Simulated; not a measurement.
The guess for TiSnS4 was proposed by analogy with related compounds (P2/m, No. 10). Its size is a guess.

```cif
data_structure
_symmetry_space_group_name_H-M 'P 1'
_symmetry_Int_Tables_number 1
_cell_length_a 5.8800
_cell_length_b 3.5800
_cell_length_c 6.2000
_cell_angle_alpha 90.000
_cell_angle_beta 90.000
_cell_angle_gamma 90.000
_cell_volume 130.51
loop_
_atom_site_label
_atom_site_type_symbol
_atom_site_fract_x
_atom_site_fract_y
_atom_site_fract_z
_atom_site_occupancy
Ti1 Ti 0.00000 0.00000 0.00000 1
Sn1 Sn 0.00000 0.50000 0.50000 1
S1 S 0.75500 0.00000 0.66670 1
S2 S 0.24500 0.00000 0.33330 1
S3 S 0.24500 0.50000 0.83330 1
S4 S 0.75500 0.50000 0.16670 1
```

These are results of DFT PBE, scalar-relativistic, plane waves, PAW, not measurements. Cutoff 420 eV, Gaussian smearing, Γ-centred meshes. Cell and atoms relax first on a coarse mesh, the cell is then made exact in the group found at 0.06 to 0.08 Å, and last on a converged mesh; the steps can't lower the symmetry of their start. Collinear spin, starting moments Ti 1.0 μB; the moments died out early, so the last step has no spin.

A guess keeps its type if space group and coordination stay and the shape of the cell changes little (axis ratios within about 15 %, angles within 6°); the volume may change.

Task: Does this structure survive the relaxation?

Result: It keeps its type. The symmetry stays P2/m (No. 10). The volume per atom grows by 15.9 %, from 21.8 to 25.2 Å³. The shortest distance goes from 2.52 Å (Sn–S and Ti–S) to 2.45 Å (Ti–S). Counting neighbours within 15 % of an atom's shortest distance, the start has S 3, Sn 6, Ti 6 and the end S 3, Sn 6, Ti 6.

The last run used a 6×10×6 mesh (in the run's order of axes) for its 6-atom cell and Gaussian smearing of 0.10 eV. No dispersion correction is applied, so the spacing and binding between layers, chains or molecules are poorly described. Symmetry constrained the relaxation, so the result can be a saddle point. Another cell of the same search, in P-3m1, lies 40 meV/atom lower, so this cell isn't the stable form at this level.

Time and hardware: 4 of the runs behind this (PBE cell relaxation; inputs of 6 atoms) needed 25 s to 3.8 min of wall time each, on one thread of Intel Xeon Platinum 8488C (Sapphire Rapids). Launch command: `dft run input.yaml --threads 1 --pin off --max-ram 2560MiB --backend cpu --events-out ev --progress --plain --runs-dir out`. The hosts were shared with other jobs. The program was a development build.
